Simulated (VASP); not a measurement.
# Br: kinetic-energy density

Br, Cmce (no. 64), 4 atoms in the cell. PBE; PAW potentials Br (PBE set).

## Input

INCAR:
```
SYSTEM = Br
PREC = Accurate ; ENCUT = 520
EDIFF = 1E-7 ; ISMEAR = 0
SIGMA = 0.02 ; LREAL = .False.
LASPH = .True. ; ALGO = Normal
NELM = 100 ; ISIF = 2
LWAVE = .False. ; LCHARG = .True.
LTAU = .True.
```

KPOINTS:
```
k-points
0
Gamma
  6 6 3
```

POSCAR:
```
Br
1.0
    3.3632500000     -2.3225500000      0.0000000000
    3.3632500000      2.3225500000      0.0000000000
    0.0000000000      0.0000000000      8.7023000000
Br
4
Direct
    0.3651000000      0.6349000000      0.3901000000
    0.1349000000      0.8651000000      0.8901000000
    0.6349000000      0.3651000000      0.6099000000
    0.8651000000      0.1349000000      0.1099000000
```

Commands:
```
cat potpaw_PBE.64/Br/POTCAR > POTCAR
mpirun -np 1 vasp_std > vasp.out
```

## Result

- Kinetic energy of the pseudo orbitals (eV): 591.69

VASP 6.6.1 took 47 s on 1 core (Intel Xeon Platinum 8488C (Sapphire Rapids)), a shared host.
